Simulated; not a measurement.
An input:

```yaml
crystal:
  lattice:
    - [2.1966640268, 1.2682445672, 3.9359977939]
    - [-2.1966640268, 1.2682445672, 3.9359977939]
    - [0.0, -2.5364891344, 3.9359977939]
  atoms:
    - { symbol: Sb, position: [0.2311082914, 0.2311082914, 0.2311082914] }
    - { symbol: Sb, position: [0.7688917086, 0.7688917086, 0.7688917086] }
hamiltonian:
  xc: revpbe
  pseudopotentials:
    kind: paw
    paw:
      Sb: "pseudopotentials/Sb.paw"
basis:
  ecutwfc: 420
  fft_grid_basis: typed
kpoints:
  mp_grid: { grid: [14, 14, 14], shift: [0, 0, 0] }
magnetization:
  spin_polarized: false
scf:
  occupations: { method: fermi_dirac, width: 0.1 }
```

Output

```
Engine: dft, x86_64-unknown-linux-gnu
Pseudopotentials: kind: paw
Pseudopotential: Sb, paw, valence charge 15, recommended cutoff 420 eV (normal) 
Functional definition: revPBE
  parameter kappa = 1.245
  parameter beta = 0.06672455060314922
  exchange = pbe_x(kappa = kappa, mu = beta*pi^2/3)
  correlation = pbe_c(beta = beta)
Crystal: 2 atoms, lattice volume = 65.792 Å³
Basis set: ecut = 420 eV, 1297 PW (Γ)
Bands: 19, of which v1, the nominal top of the filled ones, is band 15 counted from 1 (14 counted from 0)
Symmetry: 12 space group operations
Space group: R-3m (ITA 166), of the structure as read, at distance tolerance 4.0e-5 Å
k-points: 288 of 2744
Non-local potential: Sb, projectors of the file, l = 0: 2, l = 1: 2, l = 2: 2, l = 3: 2
PAW form: soft (Blöchl's): semilocal exchange-correlation on the pseudo side does not see the compensation charge
PAW frozen core: Sb, regenerated for the run's functional, and the local potential with it (the file was generated under x = pbe(κ = 0.804, μ = 0.2195149727645171), c = pbe(β = 0.06672455060314922))
PAW one-centre angular grid: Sb, 590 points (default); XC on 64 Gauss nodes
Initial density: superposition of atomic densities (neutral atoms: chi_scale 0, normalization atom), corrected by the library's trained network
Initial wavefunctions: pseudopotential atomic-orbital guess
Functional: x = revpbe(κ = 1.245, μ = 0.2195149727645171), c = pbe(β = 0.06672455060314922)
SCF iter   1: F=—  HF=-12981.361309 eV  |F-HF|=—  |Δ(HF+E_count)|=         —  Δρ=2.50e-3  dr2=2.90e-3  ethr=1.77e-3  ⟨swp⟩=6.0  Hψ=27823  notcnv=0
SCF iter   2: F=—  HF=-12981.359792 eV  |F-HF|=—  |Δ(HF+E_count)|=   1.52e-3  Δρ=1.15e-3  dr2=6.31e-4  ethr=9.65e-6  ⟨swp⟩=2.1  Hψ=11901  notcnv=0
SCF iter   3: F=—  HF=-12981.360066 eV  |F-HF|=—  |Δ(HF+E_count)|=   2.74e-4  Δρ=4.69e-4  dr2=1.14e-4  ethr=2.10e-6  ⟨swp⟩=2.1  Hψ=6580  notcnv=0
SCF iter   4: F=—  HF=-12981.360156 eV  |F-HF|=—  |Δ(HF+E_count)|=   9.00e-5  Δρ=9.87e-5  dr2=1.19e-5  ethr=3.80e-7  ⟨swp⟩=2.0  Hψ=7030  notcnv=0
SCF iter   5: F=—  HF=-12981.360171 eV  |F-HF|=—  |Δ(HF+E_count)|=   1.47e-5  Δρ=4.35e-5  dr2=2.56e-6  ethr=3.98e-8  ⟨swp⟩=2.0  Hψ=6952  notcnv=0
SCF iter   6: F=—  HF=-12981.360173 eV  |F-HF|=—  |Δ(HF+E_count)|=   2.74e-6  Δρ=1.35e-5  dr2=1.81e-7  ethr=8.54e-9  ⟨swp⟩=2.0  Hψ=7133  notcnv=0
SCF iter   7: F=-12981.360174 eV  HF=-12981.360174 eV  |F-HF|=1.86e-8  |Δ(HF+E_count)|=   2.29e-7  Δρ=4.87e-6  dr2=2.01e-8  ethr=3.33e-10  ⟨swp⟩=2.9  Hψ=11439  notcnv=0
SCF 1 converged in 7 iterations: F = -12981.360174 eV  dr2 = 2.01e-8
SCF converged after 7 iterations
Free energy (F): -12981.360174 eV
Harris-Foulkes:  -12981.360174 eV  (|F-HF|=1.86e-8)
Internal energy: -12981.350965 eV  (E = F + TS)
E sigma→0 (E₀):  -12981.355569 eV
Entropy (-TS):   -0.009209 eV (-4.604 meV/atom)
Fermi energy:    8.938704 eV
--- Per-component energies (eV) ---
  E_band       = -369.644697
  E_kinetic    = 411.597436
  E_local      = -3336.503786  (includes V_loc(G=0)·N_el)
  E_nonlocal   = 723.223708
  E_hartree    = 1505.345569
  E_xc         = -276.150886
  E_vxc        = -190.840443  (∫ρ·V_xc dr)
  E_paw        = -9162.848744  (= ΣΔE_a)
  E_vpaw       = -987.810902  (= ΣTr[D̂ρ^β])
  E_aug_tail   = -0.000003  (compensation charges beyond the density's cutoff)
  E_ewald      = -2846.000434
  E_core_change = -0.013823  (= ΣΔE_core)
  E_smearing   = -0.009209  (= −TS)
  E_closure    = -0.000000  (closes the sum)
  Σ components = -12981.360174   (vs F -12981.360174, Δ=0.00e0)
```

Run time: the run behind this (2 atoms in its input) needed 17 s on one thread (processor not recorded). The program was a development build.
